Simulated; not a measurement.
**YSF under compression: one row to predict**

It was reached by relaxing an invented guess, and it needn't be the stable form of this composition.

Level of theory: DFT PBE, scalar-relativistic, plane waves, PAW. Settings of the last relaxation (6-atom cell): 420 eV, 8×8×4 k points, Gaussian smearing of 0.02 eV, no spin polarisation.

```cif
data_structure
_symmetry_space_group_name_H-M 'P4/nmm:1'
_symmetry_Int_Tables_number 129
_cell_length_a 3.7886
_cell_length_b 3.7886
_cell_length_c 6.8681
_cell_angle_alpha 90.000
_cell_angle_beta 90.000
_cell_angle_gamma 90.000
_cell_volume 98.58
loop_
_atom_site_label
_atom_site_type_symbol
_atom_site_symmetry_multiplicity
_atom_site_Wyckoff_symbol
_atom_site_fract_x
_atom_site_fract_y
_atom_site_fract_z
_atom_site_occupancy
Y1 Y 2 c 0.00000 0.50000 0.77145 1
S1 S 2 c 0.00000 0.50000 0.35656 1
F1 F 2 a 0.00000 0.00000 0.00000 1
```

The cell was set to several volumes, with shape and atoms relaxed at each where symmetry leaves them free. Pressure is positive in compression, and energies count from the lowest row.

```tsv
row	V (Å³/atom)	P (GPa)	ΔE (meV/atom)	gap on mesh (eV)
1	14.459	17.56	96.5	0.93
2	14.951	12.06	51.2	1.05
3	15.444	?	?	?
4	15.937	3.39	5.1	1.25
5	16.430	-0.01	0.0	1.33
6	16.923	-2.92	4.6	1.40
7	17.416	-5.39	17.5	1.46
8	18.073	-8.13	45.4	1.53
```

Question: Find B = −V·ΔP/ΔV from rows 4 and 6 and from rows 1 and 2, and from the two its slope B′ and its value B0 at zero pressure.

Answer: Rows 4 and 6 give −(15.937 + 16.923)/2 × (-2.92 − (3.39))/(16.923 − 15.937) = 105.1 GPa at a mean pressure of 0.24 GPa. Rows 1 and 2 give −(14.459 + 14.951)/2 × (12.06 − (17.56))/(14.951 − 14.459) = 164.4 GPa at a mean pressure of 14.81 GPa. So B′ = (164.4 − 105.1)/(14.81 − (0.24)) = 4.07 and B0 = 105.1 − 4.07 × (0.24) = 104.1 GPa. A third-order Birch–Murnaghan fit to all the energies gives B0 = 104.6 GPa and B′ = 4.3.

Question: Estimate the pressure and energy of row 3.

Answer: From row 5, V0 = 16.430 × (1 + (-0.01)/104.1) = 16.428 Å³/atom. Murnaghan's form P = (B0/B′)·[(V0/V)^B′ − 1] gives (104.1/4.07) × [(16.428/15.444)^4.07 − 1] = 7.31 GPa; the computed pressure is 7.38 GPa, so the estimate is off by -0.07 GPa. The work of compression from row 4, with the mean of the two pressures, gives ΔE = 5.1 + (7.31 + 3.39)/2 × (15.937 − 15.444)/160.2 × 1000 = 21.6 meV/atom (1 eV/Å³ = 160.2 GPa); the computed value is 21.5 meV/atom.

Question: Fit the gap against pressure through the other rows and estimate it at the computed pressure of row 3.

Answer: Over the 7 rows the mean pressure is 2.3657 GPa and the mean gap is 1.279 eV. The sums of products of deviations are S_xx = 529.8 and S_xy = -12.35, so the slope is -12.35/529.8 = -0.02331 (r = -1.00, rms misfit 0.00 eV). At 7.38 GPa the line gives 1.279 + (-0.02331) × (7.38 − 2.3657) = 1.16 eV. The computed value is 1.16 eV, so the line is off by 0.00 eV, no more than the largest miss among the fitted rows (0.01 eV).

Kohn–Sham gaps at this level usually fall short of measured ones. All volumes keep the k mesh of the relaxed cell. A later test with randomly moved atoms came back to the same energy, though modes that don't fit the test's cell weren't probed.

Wall time of the runs with 6 atoms in the input, where recorded: PBE cell relaxation (2 runs), 18 to 38 s each; PBE fixed-volume relaxation (7 runs), 25 to 33 s each. They ran on one thread of Arm Neoverse V2. Launch command: `dft run input.yaml --threads 1 --pin off --max-ram 2560MiB --backend cpu --events-out ev --progress --plain --runs-dir out`. This isn't a like-for-like benchmark. The hosts were shared with other jobs. The program was a development build.
